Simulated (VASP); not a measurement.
Runs of VASP 6.6.1 on SmO. It takes space group Pm-3m (No. 221, cubic). Conventional cell: a = 3.080 Å, b = 3.080 Å, c = 3.080 Å, α = 90.00°, β = 90.00°, γ = 90.00°. Around Sm (site symmetry m-3m) lie 8 O at 2.67 Å. Around O (site symmetry m-3m) lie 8 Sm at 2.67 Å. The cell comes from a database or a generator and needn't be the stable form of this composition.

```csv
potentials or basis,gap on the mesh (eV),pressure (GPa),moment (μB),relaxed volume (Å³/atom)
"VASP PAW PBE potentials, release 64 (Sm, O_h)",none,0.0,5.96,(a)
"VASP PAW PBE potentials, release 64 (Sm_3, O), 4f in core",none,0.0,0.00,14.09
"VASP PAW PBE potentials, release 64 (Sm, O)",none,0.0,5.96,14.52
"VASP PAW PBE potentials, release 64 (Sm, O_s)",none,0.0,5.96,14.52
```

Alike in all rows: task relaxation of cell and atoms; level PBE; spin collinear, ferromagnetic start; cell relaxed; k mesh 7 × 7 × 7; cutoff (eV) 900; smearing fermi-dirac 0.05 eV.

Problem. Estimate the missing entries.

Solution. (a) 14.49.

Caveats: the magnetic or orbital state may not be the lowest; spin-orbit coupling is left out, which moves the levels of the heavy elements; without U or exact exchange the f levels are misplaced, which can close gaps and shift moments and volumes (some runs); the cutoff is under 1.25 times the usual one of these potentials, so pressure, stress and relaxed cells hold a basis-set (Pulay) error (some runs); the 4f electrons are frozen in the core as for a trivalent ion, so they carry no moment and show no levels (some runs).

A k mesh can miss the band edges, and the runs leave out spin-orbit coupling on Sm.

A gap of «none» marks a metal or a gap under the smearing width.

The runs don't all hold the same shells in valence.

Time and hardware: 4 timed runs behind this (PBE cell relaxation; inputs of 2 atoms) took 56 s to 3.2 min of wall time each, on one MPI rank of AMD EPYC 9R14 (Zen 4). Launch command: `mpirun -np 1 vasp_std > vasp.out`. The hosts were shared with other jobs, which can slow a run.
